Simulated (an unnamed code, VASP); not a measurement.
# Al10In7Ga15P32 (random zinc-blende (Al, Ga, In)P solid solution) in two plane-wave programs

Aim: how closely do two programs agree when they are given the same cell, functional and k mesh? The structure shown is the start of the unnamed-code relaxation below; VASP solves that cell, so the two are compared at the walk's first step.

Method: plane waves, with VASP 6.6.1 beside it; PBE, in the unnamed code.

### Step 1. Starting point

The cell holds 64 atoms: 15 Ga, 32 P, 7 In and 10 Al. Cell: a = 11.130 Å, b = 11.130 Å, c = 11.130 Å, α = 90.0°, β = 90.0°, γ = 90.0°. It derives from Al5In4Ga7P16 (random zinc-blende (Al, Ga, In)P solid solution). Zinc-blende lattice (a = 5.565 A, the mean of the end members), 2 x 2 x 2 cells, metal sites filled at random with 10 Al, 14 Ga, 8 In; (so at first; earlier steps may have moved the atoms), displaced by a Gaussian of 0.02 A. Nearest the centre at fractional (0.252, 0.250, 0.003): Ga2 at 0.00 Å, P16 at 2.53 Å, P22 at 2.53 Å, P21 at 2.54 Å, P19 at 2.54 Å, Ga10 at 3.94 Å, Al55 at 3.94 Å, Ga6 at 3.95 Å.

### Step 2. The unnamed code: relaxation, PBE

The unnamed code runs on its PAW soft_1 files.

The two programs are compared at the cell with which this relaxation starts, whose forces are those of its first step.

The input, input.yaml:

```yaml
crystal:
  lattice:
    - [11.13, 0.0, 0.0]
    - [0.0, 11.13, 0.0]
    - [0.0, 0.0, 11.13]
  atoms:
    - { symbol: Ga, position: [0.99245, 0.99723, 0.00056] }
    - { symbol: P, position: [0.12256, 0.10984, 0.12574], spin: 0.6 }
    - { symbol: In, position: [0.99572, 0.24995, 0.25076] }
    - { symbol: P, position: [0.12389, 0.38754, 0.37694] }
    - { symbol: Al, position: [0.24981, 0.9981, 0.25129] }
    - { symbol: P, position: [0.38195, 0.11797, 0.36739] }
    - { symbol: Ga, position: [0.25173, 0.25013, 0.00258], spin: 0.6 }
    - { symbol: P, position: [0.38291, 0.38364, 0.1333], spin: 0.6 }
    - { symbol: Ga, position: [0.99709, 0.99783, 0.50052] }
    - { symbol: P, position: [0.11036, 0.12657, 0.62511] }
    - { symbol: Ga, position: [0.98998, 0.24996, 0.75034] }
    - { symbol: P, position: [0.10965, 0.37465, 0.87511], spin: 0.6 }
    - { symbol: In, position: [0.25063, 0.99751, 0.7481] }
    - { symbol: P, position: [0.39073, 0.126, 0.87294], spin: 0.6 }
    - { symbol: In, position: [0.25206, 0.24866, 0.49888] }
    - { symbol: P, position: [0.39, 0.3713, 0.62757] }
    - { symbol: Al, position: [0.99335, 0.50151, 0.99926] }
    - { symbol: P, position: [0.11763, 0.61628, 0.13083] }
    - { symbol: Ga, position: [0.99926, 0.74904, 0.25022] }
    - { symbol: P, position: [0.12435, 0.87512, 0.37482] }
    - { symbol: Ga, position: [0.24994, 0.50164, 0.25303] }
    - { symbol: P, position: [0.36922, 0.61834, 0.38363] }
    - { symbol: In, position: [0.24799, 0.74941, 0.00257] }
    - { symbol: P, position: [0.37617, 0.88983, 0.12311] }
    - { symbol: Al, position: [0.99691, 0.50274, 0.50022] }
    - { symbol: P, position: [0.1153, 0.63399, 0.6194] }
    - { symbol: Ga, position: [0.99439, 0.75049, 0.75032] }
    - { symbol: P, position: [0.11009, 0.87349, 0.87547] }
    - { symbol: In, position: [0.24927, 0.50202, 0.74819] }
    - { symbol: P, position: [0.38964, 0.62526, 0.87761] }
    - { symbol: Ga, position: [0.24735, 0.75001, 0.49878] }
    - { symbol: P, position: [0.38368, 0.86656, 0.61658] }
    - { symbol: Ga, position: [0.50744, 0.00259, 0.99953] }
    - { symbol: P, position: [0.62808, 0.12719, 0.12468] }
    - { symbol: Ga, position: [0.50434, 0.25045, 0.25029] }
    - { symbol: P, position: [0.62764, 0.37463, 0.3752] }
    - { symbol: Ga, position: [0.75009, 0.00181, 0.24836] }
    - { symbol: P, position: [0.86661, 0.11869, 0.38278] }
    - { symbol: Ga, position: [0.74806, 0.25006, 0.99866] }
    - { symbol: P, position: [0.86666, 0.37935, 0.11698] }
    - { symbol: Al, position: [0.502, 0.00168, 0.49965] }
    - { symbol: P, position: [0.6264, 0.1236, 0.6255] }
    - { symbol: Al, position: [0.50975, 0.24923, 0.75051] }
    - { symbol: P, position: [0.62705, 0.37397, 0.87554] }
    - { symbol: Al, position: [0.74938, 0.00201, 0.75263] }
    - { symbol: P, position: [0.87097, 0.12503, 0.87753] }
    - { symbol: Al, position: [0.74799, 0.24953, 0.50221] }
    - { symbol: P, position: [0.87201, 0.37683, 0.62329] }
    - { symbol: Al, position: [0.5063, 0.49804, 0.00076] }
    - { symbol: P, position: [0.63221, 0.62006, 0.11916] }
    - { symbol: In, position: [0.49923, 0.74941, 0.2504] }
    - { symbol: P, position: [0.62646, 0.88741, 0.37512] }
    - { symbol: Ga, position: [0.74962, 0.49799, 0.24749] }
    - { symbol: P, position: [0.87825, 0.61835, 0.368] }
    - { symbol: Ga, position: [0.75155, 0.74956, 0.9982] }
    - { symbol: P, position: [0.87239, 0.87314, 0.12653] }
    - { symbol: Ga, position: [0.5023, 0.49676, 0.50045] }
    - { symbol: P, position: [0.62036, 0.61663, 0.63196] }
    - { symbol: Al, position: [0.50416, 0.74932, 0.75015] }
    - { symbol: P, position: [0.62722, 0.87483, 0.87458] }
    - { symbol: Al, position: [0.7496, 0.49765, 0.75179] }
    - { symbol: P, position: [0.87302, 0.62491, 0.87287] }
    - { symbol: In, position: [0.75115, 0.74941, 0.50265] }
    - { symbol: P, position: [0.8785, 0.88237, 0.63363] }
magnetization:
  spin_polarized: true
kpoints:
  mp_grid: { grid: [1, 1, 1] }
hamiltonian:
  xc: pbe
  pseudopotentials: { kind: paw, paw: { folder: soft_1 } }
scf:
  occupations: { method: fermi_dirac, width: 0.025 }
  lower_state_search: "off"
output:
  forces: true
  eigenvalues: true
relax:
  f_tol: 0.05
  max_steps: 90
```

Run with:

```bash
$ dft run input.yaml --threads 4 --pin off --max-ram 8192MiB --backend cpu --events-out ev --progress --plain --runs-dir out
```

Numbers of over 12 decimals in the logs are rounded to 6 here.

The log of the run:

```text
Engine: dft, aarch64-unknown-linux-gnu
Pseudopotentials: kind: paw
Pseudopotential: Ga, paw, valence charge 13, recommended cutoff 420 eV (normal), soft_1/Ga.paw
Pseudopotential: P, paw, valence charge 5, recommended cutoff 420 eV (normal), soft_1/P.paw
Pseudopotential: In, paw, valence charge 13, recommended cutoff 420 eV (normal), soft_1/In.paw
Pseudopotential: Al, paw, valence charge 3, recommended cutoff 420 eV (normal), soft_1/Al.paw
Functional definition: PBE
  parameter kappa = 0.804
  parameter beta = 0.066725
  exchange = pbe_x(kappa = kappa, mu = beta*pi^2/3)
  correlation = pbe_c(beta = beta)
Crystal: 64 atoms, lattice volume = 1378.750 Å³
Basis set: ecut = 420 eV, 26961 PW (Γ), exchange–correlation on 150×150×150 points (8 copies of the dense FFT grid, shifted against one another)
Bands: 304, of which v1, the nominal top of the filled ones, is band 238 counted from 1 (237 counted from 0)
Symmetry: 1 space group operations
Space group: P1 (ITA 1), of the structure as read, at distance tolerance 1.1e-4 Å
Magnetic group: BNS 1.1 (UNI 1), of the structure as read, at distance tolerance 1.1e-4 Å
k-points: 1
Non-local potential: Ga, projectors of the file, l = 0: 2, l = 1: 2, l = 2: 3, l = 3: 1
Non-local potential: P, projectors of the file, l = 0: 2, l = 1: 2, l = 2: 1
Non-local potential: In, projectors of the file, l = 0: 2, l = 1: 2, l = 2: 2, l = 3: 1
Non-local potential: Al, projectors of the file, l = 0: 2, l = 1: 2, l = 2: 1
PAW form: soft (Blöchl's): semilocal exchange-correlation on the pseudo side does not see the compensation charge
PAW one-centre angular grid: Ga, 590 points (default); XC on 64 Gauss nodes
PAW one-centre angular grid: P, 110 points (default); XC on 64 Gauss nodes
PAW one-centre angular grid: In, 590 points (default); XC on 64 Gauss nodes
PAW one-centre angular grid: Al, 110 points (default); XC on 64 Gauss nodes
Initial density: superposition of atomic densities (chi_scale 0.1, normalization cell)
Starting moments: Σ|m| = 3 μB on 5 of 64 sites
Initial wavefunctions: pseudopotential atomic-orbital guess
Functional: x = pbe(κ = 0.804, μ = 0.219515), c = pbe(β = 0.066725)
SCF iter   1: F=—  HF=-125521.806130 eV  |F-HF|=—  |Δ(HF+E_count)|=         —  Δρ=2.60e-2 (↑2.43e-2 ↓2.60e-2)  dr2=4.20e1  dr2_m=8.67e-1  M=0.000 μB ∫|m|=0.578 μB  β_m=0.30  ethr=3.10e-3  ⟨swp⟩=8.0  Hψ=2823  notcnv=0  defer=43
preconditioner: auto → Resta (q_TF=auto, 2.285 Å⁻¹)  ε∞=4.1  [insulator: Δε(μ)=1.826 eV  Ē_g=12.461 eV  σ=0.025 eV  W_gap=1.00  n_scr=256 (ndim 8)  ℏωp=21.8 eV  f_vac=0.000  D(μ)=0.00/eV (n_scr^D=0)  ε∞_Penn≈4.1]
spin=Collinear: Resta preconditioning applied to the charge; magnetization (m = ρ↑ − ρ↓) channel mixes plain (no charge-response kernel on spin).
SCF iter   2: F=—  HF=-125514.758024 eV  |F-HF|=—  |Δ(HF+E_count)|=    7.05e0  Δρ=1.86e-2 (↑1.73e-2 ↓1.86e-2)  dr2=1.84e1  dr2_m=4.37e-1  M=0.000 μB ∫|m|=0.444 μB  β_m=0.30  ethr=3.10e-3  ⟨swp⟩=2.0  Hψ=854  notcnv=0  defer=112
SCF iter   3: F=—  HF=-125510.730966 eV  |F-HF|=—  |Δ(HF+E_count)|=    4.03e0  Δρ=7.02e-3 (↑6.60e-3 ↓7.02e-3)  dr2=1.43e0  dr2_m=2.21e-1  M=0.000 μB ∫|m|=0.341 μB  β_m=0.30  ethr=3.10e-3  ⟨swp⟩=3.0  Hψ=782  notcnv=0  defer=112
SCF iter   4: F=—  HF=-125510.764729 eV  |F-HF|=—  |Δ(HF+E_count)|=   3.38e-2  Δρ=3.54e-3 (↑3.54e-3 ↓3.30e-3)  dr2=1.78e-1  dr2_m=1.12e-1  M=0.000 μB ∫|m|=0.263 μB  β_m=0.30  ethr=3.00e-4  ⟨swp⟩=2.5  Hψ=1196  notcnv=0  defer=112
SCF iter   5: F=—  HF=-125510.814036 eV  |F-HF|=—  |Δ(HF+E_count)|=   4.93e-2  Δρ=2.33e-3 (↑2.33e-3 ↓2.23e-3)  dr2=3.52e-2  dr2_m=5.71e-2  M=0.000 μB ∫|m|=0.207 μB  β_m=0.30  ethr=3.73e-5  ⟨swp⟩=3.0  Hψ=847  notcnv=0  defer=112
SCF iter   6: F=—  HF=-125510.851035 eV  |F-HF|=—  |Δ(HF+E_count)|=   3.70e-2  Δρ=1.61e-3 (↑1.57e-3 ↓1.61e-3)  dr2=9.44e-3  dr2_m=2.92e-2  M=0.000 μB ∫|m|=0.162 μB  β_m=0.30  ethr=7.39e-6  ⟨swp⟩=2.0  Hψ=992  notcnv=0  defer=112
SCF iter   7: F=—  HF=-125510.867986 eV  |F-HF|=—  |Δ(HF+E_count)|=   1.70e-2  Δρ=1.11e-3 (↑1.11e-3 ↓1.10e-3)  dr2=1.81e-3  dr2_m=1.50e-2  M=0.000 μB ∫|m|=0.128 μB  β_m=0.30  ethr=1.98e-6  ⟨swp⟩=2.0  Hψ=983  notcnv=0  defer=112
Mixer restart at iter 7: flushing history
spin-set hold released at iteration 7 (site moments contracting): the magnetisation degrees of freedom join the quasi-Newton model from the next iteration; the mixer history was flushed
SCF iter   8: F=—  HF=-125510.871778 eV  |F-HF|=—  |Δ(HF+E_count)|=   3.79e-3  Δρ=8.00e-4 (↑8.00e-4 ↓7.93e-4)  dr2=9.62e-4  dr2_m=7.78e-3  M=0.000 μB ∫|m|=0.101 μB  β_m=0.65  ethr=3.79e-7  ⟨swp⟩=2.0  Hψ=721  notcnv=0  defer=112
SCF iter   9: F=—  HF=-125510.877211 eV  |F-HF|=—  |Δ(HF+E_count)|=   5.43e-3  Δρ=5.93e-5 (↑5.93e-5 ↓5.75e-5)  dr2=6.20e-5  dr2_m=3.42e-5  M=0.000 μB ∫|m|=0.021 μB  β_m=0.71  ethr=2.02e-7  ⟨swp⟩=2.5  Hψ=959  notcnv=0  defer=112
[...]
k-point 0 ↓: bands = [... 234 lower, 5.7058, 6.3806, 6.4045, 6.4317, 7.9452, 7.9789, 8.0251, 8.0787, ... 62 higher]
--- Relaxed structure (3 steps of the walk, 3 accepted, 0 SCFs on fresh bases) ---
  F+E_penalty+E_count = -125511.22056155 eV   max|allowed force component| = 2.084e-2 eV/Å
  atoms:
    - { symbol: Ga, position: [0.994907, 0.999635, 0.000322728] }
    - { symbol: P, position: [0.130112, 0.117332, 0.118794] }
    - { symbol: In, position: [0.997866, 0.249736, 0.248663] }
    - { symbol: P, position: [0.123588, 0.387426, 0.377124] }
    - { symbol: Al, position: [0.250110, 1.000201, 0.249271] }
    - { symbol: P, position: [0.382028, 0.117839, 0.367513] }
    - { symbol: Ga, position: [0.251717, 0.249526, 0.00247209] }
    - { symbol: P, position: [0.375227, 0.376222, 0.126160] }
    - { symbol: Ga, position: [0.997082, 0.997967, 0.500507] }
    - { symbol: P, position: [0.110621, 0.126391, 0.625148] }
    - { symbol: Ga, position: [0.992660, 0.249563, 0.752663] }
    - { symbol: P, position: [0.117447, 0.367592, 0.882386] }
    - { symbol: In, position: [0.250885, 0.999507, 0.750241] }
    - { symbol: P, position: [0.383338, 0.133328, 0.879953] }
    - { symbol: In, position: [0.252058, 0.248634, 0.498780] }
    - { symbol: P, position: [0.389775, 0.371555, 0.627340] }
    - { symbol: Al, position: [0.995681, 0.499191, 0.999710] }
    - { symbol: P, position: [0.117540, 0.616336, 0.130945] }
    - { symbol: Ga, position: [0.999213, 0.749214, 0.250056] }
    - { symbol: P, position: [0.124506, 0.876257, 0.373651] }
    - { symbol: Ga, position: [0.249426, 0.499495, 0.251135] }
    - { symbol: P, position: [0.369199, 0.617323, 0.382128] }
    - { symbol: In, position: [0.247968, 0.749128, 0.00245367] }
    - { symbol: P, position: [0.376112, 0.889546, 0.123034] }
    - { symbol: Al, position: [0.996711, 0.502701, 0.500418] }
    - { symbol: P, position: [0.115627, 0.633166, 0.620111] }
    - { symbol: Ga, position: [0.994481, 0.750466, 0.750370] }
    - { symbol: P, position: [0.110203, 0.873522, 0.875532] }
    - { symbol: In, position: [0.249012, 0.500133, 0.750225] }
    - { symbol: P, position: [0.389706, 0.625347, 0.877345] }
    - { symbol: Ga, position: [0.247423, 0.749907, 0.498323] }
    - { symbol: P, position: [0.383179, 0.867395, 0.617419] }
    - { symbol: Ga, position: [0.505204, 0.00491206, 0.999739] }
    - { symbol: P, position: [0.628124, 0.127159, 0.124649] }
    - { symbol: Ga, position: [0.502185, 0.249954, 0.248154] }
    - { symbol: P, position: [0.626415, 0.374233, 0.374062] }
    - { symbol: Ga, position: [0.750284, 0.00201054, 0.248430] }
    - { symbol: P, position: [0.867537, 0.119346, 0.381972] }
    - { symbol: Ga, position: [0.748023, 0.249970, 0.998624] }
    - { symbol: P, position: [0.866627, 0.379161, 0.116916] }
    - { symbol: Al, position: [0.501991, 0.00168348, 0.499966] }
    - { symbol: P, position: [0.624966, 0.124108, 0.626937] }
    - { symbol: Al, position: [0.507207, 0.249761, 0.752617] }
    - { symbol: P, position: [0.627031, 0.373952, 0.875567] }
    - { symbol: Al, position: [0.749201, 0.00215739, 0.752745] }
    - { symbol: P, position: [0.871101, 0.125114, 0.877514] }
    - { symbol: Al, position: [0.747779, 0.249575, 0.502526] }
    - { symbol: P, position: [0.873242, 0.376311, 0.624725] }
    - { symbol: Al, position: [0.504060, 0.496053, 0.000322557] }
    - { symbol: P, position: [0.631053, 0.618905, 0.118739] }
    - { symbol: In, position: [0.499423, 0.749583, 0.250189] }
    - { symbol: P, position: [0.626590, 0.887529, 0.375241] }
    - { symbol: Ga, position: [0.749418, 0.497801, 0.247297] }
    - { symbol: P, position: [0.878099, 0.618299, 0.367904] }
    - { symbol: Ga, position: [0.751607, 0.749618, 0.998251] }
    - { symbol: P, position: [0.873600, 0.874479, 0.126183] }
    - { symbol: Ga, position: [0.502199, 0.496799, 0.500240] }
    - { symbol: P, position: [0.620483, 0.616527, 0.632040] }
    - { symbol: Al, position: [0.504167, 0.749520, 0.749986] }
    - { symbol: P, position: [0.626068, 0.875993, 0.874804] }
    - { symbol: Al, position: [0.749887, 0.497561, 0.752029] }
    - { symbol: P, position: [0.874375, 0.623735, 0.873371] }
    - { symbol: In, position: [0.751154, 0.749333, 0.502674] }
    - { symbol: P, position: [0.878345, 0.882377, 0.633642] }
```

Elapsed: 80 s, on 4 threads of Arm Neoverse V2, shared host; peak memory 2.4 GiB.

### Step 3. VASP: single point, PBE, start cell, pair 1

The same cell, functional, mesh and smearing now go to VASP, with its own data sets.

Lines of VASP's logs that name or quote its potential files are left out.

The input, INCAR:

```
SYSTEM = Al10In7Ga15P32
PREC = Accurate
ENCUT = 400
EDIFF = 1E-06
NELM = 200
ISMEAR = -1
SIGMA = 0.025
LREAL = Auto
ALGO = Normal
GGA = PE
NBANDS = 288
ISPIN = 2
MAGMOM = 0 0 0 0 0 -0 0 0 0 -0 -0 -0 -0 0 0 -0 0 0 0 0 -0 -0 0 0 0 -0 0 0 0 0 0 0 -0 0 0 0 0 -0 -0 -0 -0 -0 -0 -0 -0 0 -0 0 0 -0 -0 0 -0 0 0 0 0 0 0 -0 0 -0 -0 -0
LORBIT = 11
LWAVE = .FALSE.
LCHARG = .FALSE.
ISIF = 2
LASPH = .TRUE.
GGA_COMPAT = .FALSE.
NCORE = 2
```

The input, POSCAR:

```
Al10In7Ga15P32
1.0
   11.1300000000      0.0000000000      0.0000000000
    0.0000000000     11.1300000000      0.0000000000
    0.0000000000      0.0000000000     11.1300000000
Ga P In Al
15 32 7 10
Direct
    0.9924528302      0.9972327044      0.0005570530
    0.2517340521      0.2501257862      0.0025786164
    0.9970889488      0.9978256963      0.5005211141
    0.9899820305      0.2499640611      0.7503414196
    0.9992632525      0.7490386343      0.2502156334
    0.2499371069      0.5016442049      0.2530278527
    0.9943935310      0.7504941599      0.7503234501
    0.2473495058      0.7500089847      0.4987780773
    0.5074393531      0.0025876011      0.9995327942
    0.5043396226      0.2504492363      0.2502875112
    0.7500898473      0.0018059299      0.2483557951
    0.7480592992      0.2500628931      0.9986612758
    0.7496226415      0.4979874214      0.2474932615
    0.7515543576      0.7495597484      0.9982030548
    0.5023000898      0.4967565139      0.5004492363
    0.1225606469      0.1098382749      0.1257412399
    0.1238903863      0.3875381851      0.3769362084
    0.3819496855      0.1179694519      0.3673944295
    0.3829110512      0.3836388140      0.1332973944
    0.1103593890      0.1265678347      0.6251123091
    0.1096495957      0.3746540881      0.8751123091
    0.3907277628      0.1260017969      0.8729380054
    0.3900000000      0.3713027853      0.6275741240
    0.1176280323      0.6162803235      0.1308265948
    0.1243486074      0.8751212938      0.3748158131
    0.3692183288      0.6183378257      0.3836298293
    0.3761725067      0.8898292902      0.1231087152
    0.1153009883      0.6339892183      0.6193980234
    0.1100898473      0.8734860737      0.8754716981
    0.3896406110      0.6252560647      0.8776100629
    0.3836837376      0.8665588500      0.6165768194
    0.6280772686      0.1271877808      0.1246810422
    0.6276370171      0.3746271339      0.3752021563
    0.8666127583      0.1186882300      0.3827762803
    0.8666576819      0.3793530997      0.1169811321
    0.6263971249      0.1236028751      0.6254986523
    0.6270530099      0.3739712489      0.8755435759
    0.8709703504      0.1250314465      0.8775292004
    0.8720125786      0.3768283917      0.6232884097
    0.6322102426      0.6200628931      0.1191644205
    0.6264600180      0.8874123989      0.3751212938
    0.8782479784      0.6183468104      0.3679964061
    0.8723899371      0.8731356694      0.1265318958
    0.6203593890      0.6166307278      0.6319586703
    0.6272237197      0.8748337826      0.8745822102
    0.8730188679      0.6249056604      0.8728661276
    0.8784995508      0.8823719677      0.6336298293
    0.9957232704      0.2499460916      0.2507637017
    0.2506289308      0.9975112309      0.7481042228
    0.2520575022      0.2486612758      0.4988769093
    0.2479874214      0.7494070081      0.0025696316
    0.2492722372      0.5020215633      0.7481940701
    0.4992273136      0.7494070081      0.2504043127
    0.7511500449      0.7494070081      0.5026504942
    0.2498113208      0.9981042228      0.2512938005
    0.9933513028      0.5015094340      0.9992632525
    0.9969092543      0.5027403414      0.5002156334
    0.5020035939      0.0016801438      0.4996495957
    0.5097484277      0.2492273136      0.7505121294
    0.7493800539      0.0020125786      0.7526325247
    0.7479874214      0.2495327942      0.5022102426
    0.5062982929      0.4980413297      0.0007637017
    0.5041599281      0.7493171608      0.7501527403
    0.7495956873      0.4976460018      0.7517879605
```

The input, KPOINTS:

```
Automatic mesh
0
Gamma
1 1 1
0 0 0
```

Potentials, in the order of the species: Ga_d, P, In_d and Al (PBE family, release 64).

Run with:

```bash
$ mpirun -np 8 vasp_gam
```

The log of the run:

```text
[banner, memory and clock lines left out]
running    8 mpi-ranks, on    1 nodes
[...]
LDA part: xc-table for (Slater+PW92), standard interpolation
 POSCAR, INCAR and KPOINTS ok, starting setup
[...]
entering main loop
       N       E                     dE             d eps       ncg     rms          rms(c)
DAV:   1     0.707381992073E+04    0.70738E+04   -0.16349E+05  1184   0.202E+03
DAV:   2     0.162603737864E+04   -0.54478E+04   -0.52455E+04  1176   0.606E+02
DAV:   3    -0.233783714378E+02   -0.16494E+04   -0.15271E+04  1432   0.246E+02
DAV:   4    -0.282297035153E+03   -0.25892E+03   -0.24334E+03  1432   0.937E+01
[...]
DAV:  19    -0.293967159269E+03    0.14276E-04   -0.24495E-05  1752   0.627E-02    0.658E-02
DAV:  20    -0.293967158868E+03    0.40171E-06   -0.17441E-05  1280   0.154E-02    0.536E-02
DAV:  21    -0.293967157969E+03    0.89849E-06   -0.11083E-06   792   0.814E-03
   1 F= -.29396716E+03 E0= -.29396716E+03  d E =-.528224E-10  mag=    -0.0000
```

From OUTCAR (step 3):

```text
  FREE ENERGIE OF THE ION-ELECTRON SYSTEM (eV)
  ---------------------------------------------------
  free  energy   TOTEN  =      -293.9671579691 eV

  energy  without entropy=     -293.9671579691  energy(sigma->0) =     -293.96715797

 magnetization (x)
# of ion       s       p       d       tot
------------------------------------------
    1        0.000   0.000   0.000   0.000
    2        0.000   0.000   0.000   0.000
    3        0.000   0.000   0.000   0.000
    4        0.000   0.000  -0.000   0.000
    5        0.000   0.000   0.000   0.000
    6       -0.000   0.000  -0.000  -0.000
    7       -0.000   0.000   0.000  -0.000
    8        0.000   0.000  -0.000   0.000
    9        0.000   0.000   0.000   0.000
   10        0.000   0.000  -0.000   0.000
   11        0.000   0.000   0.000   0.000
   12        0.000   0.000   0.000   0.000
   13        0.000   0.000   0.000   0.000
[...]
--------------------------------------------------
tot          0.000   0.000   0.000   0.000

[... 1 further part left out ...]
```

The run ends at a pressure of 1.92 GPa, with forces up to 1.1 eV/Å.

(Part 1 of 2 ends here.)

[Lines on the potential files, build, host, timing and source positions are cut from VASP's logs without a mark.]

[Logs are printed without paths, hosts, clocks, repeated set-up lines and the standing remarks that a program may print on its own settings, such as how far it seeks lower states.]

[Hosts, paths, dates, database ids (printed as entryN), source tags and the programs' standing remarks are cut or masked in the printed files.]

[VASP runs that did not converge can be left out without a line of their own.]
